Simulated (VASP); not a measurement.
# AlN in VASP: how settings move the PBE relaxation

The PBE relaxation of rocksalt AlN is repeated with altered inputs. Which of them can be trusted? This is a trial cell built on a prototype, not taken from a measured structure, and it needn't be the compound's ground state.

The runs shown are made with VASP 6.6.1. PAW datasets, plane waves. Computed, not measured; no magnetism was allowed, and the structure may never have been made.

## (1) The cell

The symmetry is Fm-3m (No. 225, cubic); conventional cell a = 3.833 Å, 7.04 Å³ an atom. Near Al stand 6 N at 1.92 Å; near N stand 6 Al at 1.92 Å.

The structure in full:

```xyz
2
Lattice="0.0000 1.9167 1.9167 1.9167 0.0000 1.9167 1.9167 1.9167 0.0000" Properties=species:S:1:pos:R:3 pbc="T T T"
Al    0.0000    0.0000    0.0000
N     1.9167    1.9167    1.9167
```

The PBE run on sound settings gave: energy (σ→0) -14.5477 eV, final volume 8.416 Å³/atom.

## (2) Variant 1

File INCAR:

```
ENCUT = 600.000000
SIGMA = 0.020000
EDIFF = 1.00e-07
EDIFFG = -5.00e-03
PREC = Accurate
IBRION = 2
ISIF = 3
ISMEAR = -1
NBANDS = 11
NELM = 120
NSW = 40
LASPH = .TRUE.
LCHARG = .FALSE.
LWAVE = .FALSE.
LREAL = .FALSE.
IVDW = 20
GGA = RE
ALGO = Normal
```

File KPOINTS:

```
KPOINTS created by Atomic Simulation Environment
0
Gamma
10 10 10
0 0 0
```

File POSCAR:

```
Al N
 1.0000000000000000
     0.0000000000000000    1.9166909999999999    1.9166909999999999
     1.9166909999999999    0.0000000000000000    1.9166909999999999
     1.9166909999999999    1.9166909999999999    0.0000000000000000
 Al  N
   1   1
Cartesian
  0.0000000000000000  0.0000000000000000  0.0000000000000000
  1.9166909999999999  1.9166909999999999  1.9166909999999999
```

The run uses the recommended PBE PAW datasets (8 valence electrons a neutral cell).

Launch:

```sh
$ mpirun -np 1 vasp_std
```

Standard output, without the iteration lines:

```text
POSCAR found type information on POSCAR AlN
 POSCAR found :  2 types and       2 ions
 -----------------------------------------------------------------------------
|                                                                             |
|                                                                             |
|     You enforced a specific xc type in the INCAR file but a different       |
|     I HOPE YOU KNOW WHAT YOU ARE DOING!                                     |
|                                                                             |
 -----------------------------------------------------------------------------

 -----------------------------------------------------------------------------
|                                                                             |
|     EEEEEEE  RRRRRR   RRRRRR   OOOOOOO  RRRRRR      ###     ###     ###     |
|     E        R     R  R     R  O     O  R     R     ###     ###     ###     |
|     E        R     R  R     R  O     O  R     R     ###     ###     ###     |
|     EEEEE    RRRRRR   RRRRRR   O     O  RRRRRR       #       #       #      |
|     E        R   R    R   R    O     O  R   R                               |
|     E        R    R   R    R   O     O  R    R      ###     ###     ###     |
|     EEEEEEE  R     R  R     R  OOOOOOO  R     R     ###     ###     ###     |
|                                                                             |
|     vdw_forces_TS: ERROR unsupported xc-functional:                         |
|      please    define parameter VDW_SR for this functional                  |
|                                                                             |
|       ---->  I REFUSE TO CONTINUE WITH THIS SICK JOB ... BYE!!! <----       |
|                                                                             |
 -----------------------------------------------------------------------------

1
```

Wall time 1.2 s (1 MPI rank of Intel Xeon Platinum 8488C, shared host).

Changed: IVDW = 20, GGA = RE, ALGO = Normal. Nothing is computed: VASP stops while setting up. Its message: «vdw_forces_TS: ERROR unsupported xc-functional: please    define parameter VDW_SR for this functional ---->  I REFUSE TO CONTINUE WITH THIS SICK JOB ... BYE!!! <----
» The functional is now revPBE, on datasets made with PBE.

## (3) Variant 2

File INCAR:

```
ENCUT = 600.000000
SIGMA = 0.020000
EDIFF = 1.00e-07
EDIFFG = -5.00e-03
GGA = PE
IBRION = 2
ISIF = 3
ISMEAR = -1
NBANDS = 11
NELM = 120
NSW = 40
LASPH = .TRUE.
LCHARG = .FALSE.
LWAVE = .FALSE.
LREAL = .FALSE.
NELECT = 8.5
PREC = Low
```

File KPOINTS:

```
KPOINTS created by Atomic Simulation Environment
0
Gamma
10 10 10
0 0 0
```

File POSCAR:

```
Al N
 1.0000000000000000
     0.0000000000000000    1.9166909999999999    1.9166909999999999
     1.9166909999999999    0.0000000000000000    1.9166909999999999
     1.9166909999999999    1.9166909999999999    0.0000000000000000
 Al  N
   1   1
Cartesian
  0.0000000000000000  0.0000000000000000  0.0000000000000000
  1.9166909999999999  1.9166909999999999  1.9166909999999999
```

Launch:

```sh
$ mpirun -np 1 vasp_std
```

Printed to the terminal (iteration lines stand in OSZICAR):

```text
POSCAR found type information on POSCAR AlN
 POSCAR found :  2 types and       2 ions
 LDA part: xc-table for (Slater+PW92), standard interpolation
 POSCAR, INCAR and KPOINTS ok, starting setup
 FFT: planning ... GRIDC
 FFT: planning ... GRID_SOFT
 FFT: planning ... GRID
 WAVECAR not read
 entering main loop
 the old and the new charge density differ
    0.863E+00
 curvature:   0.00 expect dE= 0.000E+00 dE for cont linesearch  0.000E+00
 search vector abs. value=  0.162E+02
 bond charge predicted
 the old and the new charge density differ
 old charge density:     8.50001 new    8.49985
    0.323E+01
 the old and the new charge density differ
 old charge density:     8.49985 new    8.49999
    0.683E+00
 trial-energy change:   -3.425113  1 .order   -5.542254  -16.205399    5.120891
 bond charge predicted
 curvature:  -0.25 expect dE=-0.308E-03 dE for cont linesearch -0.308E-03
 ZBRENT: interpolating
 opt :   0.6319  next Energy=    -8.893088 (dE=-0.421E+01)
 bond charge predicted
 curvature:  -0.59 expect dE=-0.223E-03 dE for cont linesearch -0.223E-03
 ZBRENT: accuracy reached
 search vector abs. value=  0.381E-03
 bond charge predicted
 bond charge predicted
 curvature:  -0.36 expect dE=-0.276E-06 dE for cont linesearch -0.276E-06
 trial: gam=-0.04267 g(F)=  0.365E-61 g(S)=  0.759E-06 ort = 0.170E-04 (trialstep = 0.885E+00)
 search vector abs. value=  0.161E-08
 reached required accuracy - stopping structural energy minimisation
```

OSZICAR:

```text
N       E                     dE             d eps       ncg     rms          rms(c)
DAV:   1     0.277005533944E+02    0.27701E+02   -0.46444E+03  1050   0.743E+02
DAV:   2    -0.575262530409E+01   -0.33453E+02   -0.32318E+02  1259   0.184E+02
DAV:   3    -0.666263821702E+01   -0.91001E+00   -0.90764E+00  1255   0.266E+01
DAV:   4    -0.666652807902E+01   -0.38899E-02   -0.38896E-02  1148   0.188E+00
DAV:   5    -0.666656085783E+01   -0.32779E-04   -0.32780E-04  1243   0.166E-01    0.863E+00
DAV:   6    -0.472852895108E+01    0.19380E+01   -0.79628E+00  1179   0.175E+01    0.305E+00
DAV:   7    -0.469687316875E+01    0.31656E-01   -0.19716E-01  1164   0.351E+00    0.197E+00
DAV:   8    -0.468145857681E+01    0.15415E-01   -0.93978E-03  1091   0.933E-01    0.398E-01
DAV:   9    -0.468131995915E+01    0.13862E-03   -0.23649E-04  1187   0.123E-01    0.161E-01
DAV:  10    -0.468133529457E+01   -0.15335E-04   -0.32440E-05  1231   0.452E-02    0.278E-02
DAV:  11    -0.468133445531E+01    0.83926E-06   -0.29172E-06  1234   0.122E-02    0.407E-03
DAV:  12    -0.468133449509E+01   -0.39779E-07   -0.36994E-07  1073   0.468E-03
   1 F= -.46813345E+01 E0= -.46807433E+01  d E =-.468133E+01
       N       E                     dE             d eps       ncg     rms          rms(c)
DAV:   1    -0.310660930684E+02   -0.26385E+02   -0.41067E+02  1046   0.103E+02    0.323E+01
DAV:   2    -0.979581250048E+01    0.21270E+02   -0.20543E+02  1052   0.591E+01    0.683E+00
DAV:   3    -0.829351646051E+01    0.15023E+01   -0.11409E+01  1157   0.134E+01    0.266E+00
DAV:   4    -0.813239892036E+01    0.16112E+00   -0.44590E-01  1075   0.397E+00    0.969E-01
DAV:   5    -0.810678917657E+01    0.25610E-01   -0.51934E-02  1095   0.121E+00    0.383E-01
DAV:   6    -0.810645423571E+01    0.33494E-03   -0.22333E-03  1181   0.243E-01    0.224E-01
DAV:   7    -0.810645693919E+01   -0.27035E-05   -0.23861E-04  1085   0.854E-02    0.325E-02
DAV:   8    -0.810644656979E+01    0.10369E-04   -0.93677E-05  1172   0.337E-02    0.213E-02
DAV:   9    -0.810644774607E+01   -0.11763E-05   -0.48784E-06  1099   0.153E-02    0.179E-02
DAV:  10    -0.810644754602E+01    0.20006E-06   -0.70271E-08   742   0.159E-03    0.174E-02
DAV:  11    -0.810644755037E+01   -0.43524E-08   -0.14534E-08   583   0.794E-04
   2 F= -.81064476E+01 E0= -.81060598E+01  d E =-.342511E+01
       N       E                     dE             d eps       ncg     rms          rms(c)
DAV:   1    -0.116983071128E+02   -0.35919E+01   -0.63832E+01  1043   0.568E+01    0.116E+01
DAV:   2    -0.902677107150E+01    0.26715E+01   -0.17052E+01  1073   0.193E+01    0.258E+00
DAV:   3    -0.893839700853E+01    0.88374E-01   -0.62810E-01  1082   0.544E+00    0.139E+00
DAV:   4    -0.889707845383E+01    0.41319E-01   -0.41322E-02  1067   0.106E+00    0.638E-01
DAV:   5    -0.889244325701E+01    0.46352E-02   -0.98889E-03  1118   0.577E-01    0.265E-01
DAV:   6    -0.889236259134E+01    0.80666E-04   -0.45332E-04  1139   0.121E-01    0.690E-02
DAV:   7    -0.889236582870E+01   -0.32374E-05   -0.14542E-05  1106   0.299E-02    0.111E-02
DAV:   8    -0.889236555048E+01    0.27822E-06   -0.12124E-07  1058   0.264E-03    0.945E-03
DAV:   9    -0.889236523535E+01    0.31513E-06   -0.10746E-07   559   0.167E-03    0.872E-03
DAV:  10    -0.889236526290E+01   -0.27552E-07   -0.45958E-09   547   0.660E-04
   3 F= -.88923653E+01 E0= -.88920042E+01  d E =-.421103E+01
       N       E                     dE             d eps       ncg     rms          rms(c)
DAV:   1    -0.889606760208E+01   -0.37024E-02   -0.69504E-02  1046   0.179E+00    0.411E-01
DAV:   2    -0.889290664845E+01    0.31610E-02   -0.26780E-02  1085   0.759E-01    0.808E-02
DAV:   3    -0.889274988113E+01    0.15677E-03   -0.10396E-03  1067   0.189E-01    0.372E-02
DAV:   4    -0.889271409097E+01    0.35790E-04   -0.55309E-05  1097   0.410E-02    0.180E-02
DAV:   5    -0.889271029862E+01    0.37923E-05   -0.13562E-05  1115   0.194E-02    0.117E-02
DAV:   6    -0.889270984226E+01    0.45636E-06   -0.54178E-07  1040   0.431E-03    0.900E-03
DAV:   7    -0.889270983389E+01    0.83700E-08   -0.29252E-08   532   0.124E-03
   4 F= -.88927098E+01 E0= -.88923432E+01  d E =-.421138E+01
       N       E                     dE             d eps       ncg     rms          rms(c)
DAV:   1    -0.889348794162E+01   -0.77810E-03   -0.13778E-02  1043   0.799E-01    0.181E-01
DAV:   2    -0.889286537552E+01    0.62257E-03   -0.50862E-03  1073   0.332E-01    0.357E-02
DAV:   3    -0.889283852404E+01    0.26851E-04   -0.18293E-04  1064   0.820E-02    0.185E-02
DAV:   4    -0.889283124462E+01    0.72794E-05   -0.94285E-06  1085   0.171E-02    0.112E-02
DAV:   5    -0.889283066402E+01    0.58060E-06   -0.22332E-06  1118   0.803E-03    0.947E-03
DAV:   6    -0.889283080141E+01   -0.13739E-06   -0.10955E-07   529   0.188E-03    0.886E-03
DAV:   7    -0.889283079602E+01    0.53965E-08   -0.60077E-09   526   0.691E-04
   5 F= -.88928308E+01 E0= -.88924668E+01  d E =-.120962E-03
       N       E                     dE             d eps       ncg     rms          rms(c)
DAV:   1    -0.889287483050E+01   -0.44029E-04   -0.69224E-04  1043   0.179E-01    0.417E-02
DAV:   2    -0.889284348050E+01    0.31350E-04   -0.25948E-04  1073   0.749E-02    0.119E-02
DAV:   3    -0.889284210797E+01    0.13725E-05   -0.95936E-06  1064   0.186E-02    0.959E-03
DAV:   4    -0.889284177580E+01    0.33217E-06   -0.50246E-07  1085   0.394E-03    0.901E-03
DAV:   5    -0.889284172082E+01    0.54983E-07   -0.11654E-07   529   0.185E-03
   6 F= -.88928417E+01 E0= -.88924771E+01  d E =-.131887E-03
```

OUTCAR, selected sections:

```text
k-points           NKPTS =     47   k-points in BZ     NKDIM =     47   number of bands    NBANDS=     11

   NELECT =       8.5000    total number of electrons

   dimension x,y,z NGX =    16 NGY =   16 NGZ =   16
   dimension x,y,z NGXF=    16 NGYF=   16 NGZF=   16

  energy-cutoff  :      600.00
  volume of cell :       25.99
      direct lattice vectors                 reciprocal lattice vectors
     0.000000000  2.350893816  2.350893816    -0.212685063  0.212685063  0.212685063
     2.350893816  0.000000000  2.350893816     0.212685063 -0.212685063  0.212685063
     2.350893816  2.350893816  0.000000000     0.212685063  0.212685063 -0.212685063

 k-points in reciprocal lattice and weights: KPOINTS created by Atomic Simulation Env
   0.00000000  0.00000000  0.00000000       0.001
   0.10000000  0.00000000  0.00000000       0.008
   0.20000000  0.00000000  0.00000000       0.008
   0.30000000  0.00000000  0.00000000       0.008
   0.40000000  0.00000000  0.00000000       0.008
   0.50000000  0.00000000  0.00000000       0.004
   0.10000000  0.10000000  0.00000000       0.006
   0.20000000  0.10000000  0.00000000       0.024
[... 39 more k-points ...]

 E-fermi :   8.2846

 k-point     1 :       0.0000    0.0000    0.0000
  band No.  band energies     occupation
      1      -9.2741      2.00000
      2       4.9791      2.00000
      3       4.9860      2.00000
      4       4.9860      2.00000
      5       5.4236      2.00000
      6      15.3890      0.00000
      7      15.3890      0.00000
      8      15.3891      0.00000
      9      17.1690      0.00000
     10      17.1694      0.00000
     11      17.1694      0.00000

 k-point     2 :       0.1000    0.0000    0.0000
  band No.  band energies     occupation
      1      -9.1495      2.00000
      2       3.6130      2.00000
      3       4.9156      2.00000
      4       4.9218      2.00000
      5       6.6235      2.00000
      6      14.3299      0.00000
      7      15.3086      0.00000
      8      15.3090      0.00000
      9      16.6590      0.00000
     10      16.6594      0.00000
     11      17.2355      0.00000

 k-point     3 :       0.2000    0.0000    0.0000
  band No.  band energies     occupation
      1      -8.7930      2.00000
      2       2.0112      2.00000
      3       4.7854      2.00000
      4       4.7915      2.00000
      5       7.7071      2.00000
      6      13.1070      0.00000
      7      14.4202      0.00000
      8      14.4204      0.00000
      9      16.9306      0.00000
     10      17.1823      0.00000
     11      17.1826      0.00000

 k-point     4 :       0.3000    0.0000    0.0000
  band No.  band energies     occupation
      1      -8.2760      2.00000
      2       0.5132      2.00000
      3       4.6405      2.00000
      4       4.6464      2.00000
      5       8.2905      0.85301
      6      12.5019      0.00000
      7      13.4571      0.00000
      8      13.4572      0.00000
      9      16.7300      0.00000
     10      18.5107      0.00000
     11      18.5111      0.00000

[... the tables of k-points 5 to 47 left out ...]

  Total       -0.0032392     -0.0032392     -0.0032392      0.0000000     -0.0000000     -0.0000000
  in kB       -0.1997167     -0.1997167     -0.1997167      0.0000000     -0.0000000     -0.0000000
  external PRESSURE =      -0.1997167 kB  Pullay stress =       0.0000000 kB

 POSITION                                       TOTAL-FORCE (eV/Angst)
 -----------------------------------------------------------------------------------
      2.35089      0.00000      2.35089         0.000000     -0.000000     -0.000000
      2.35089      2.35089      2.35089         0.000000      0.000000      0.000000
 -----------------------------------------------------------------------------------
    total drift:                                0.000000      0.000000      0.000000

  FREE ENERGIE OF THE ION-ELECTRON SYSTEM (eV)
  ---------------------------------------------------
  free  energy   TOTEN  =        -8.8928417208 eV

  energy  without entropy=       -8.8921125046  energy(sigma->0) =       -8.89247711
```

CONTCAR

```
Al N
   1.00000000000000
     0.0000000000000000    2.3508938163853523    2.3508938163853523
     2.3508938163853528    0.0000000000000000    2.3508938163853523
     2.3508938163853528    2.3508938163853523    0.0000000000000000
  Al              N
     1     1
Direct
     0.0000000000000000    1.0000000000000000    0.0000000000000000
     0.5000000000000000    0.5000000000000000    0.5000000000000000

  0.00000000E+00  0.00000000E+00  0.00000000E+00
  0.00000000E+00  0.00000000E+00  0.00000000E+00
```

Run time: 18 s. Hardware: 1 MPI rank of Intel Xeon Platinum 8488C, shared host; peak memory 0.11 GiB.

The steps:

```csv
step,energy change (meV/atom),largest force (eV/Å),pressure (GPa),volume (Å³/atom)
1,0.0,0.0000,170.25,7.041
2,-1712.6,0.0000,-21.34,17.750
3,-2105.5,0.0000,0.81,12.900
4,-2105.7,0.0000,-0.45,13.042
5,-2105.7,0.0000,0.11,12.979
6,-2105.8,0.0000,-0.02,12.993
```

Changed: NELECT = 8.5, PREC = Low. The run ends normally. Its total energy is on another scale than the reference's; the final volume goes from 8.42 to 12.99 Å³/atom. The pressure of a charged cell depends on the background and is no physical response. The cell is charged, with a uniform background to balance it.

## (4) All runs together

| run | changed | ending | energy change (meV/atom) | volume (Å³/atom) | electronic steps | time | usable |
| --- | --- | --- | --- | --- | --- | --- | --- |
| ref. | – | converged | 0 | 8.416 | – | – | yes |
| 1 | IVDW = 20, GGA = RE, ALGO = Normal | refused | – | – | – | 1.2 s | no |
| 2 | NELECT = 8.5, PREC = Low | converged | – | 12.993 | 52 | 18 s | no |

What this shows: Of 2 altered inputs, 1 gave no result, 1 ended normally on a faulty or unsound input.
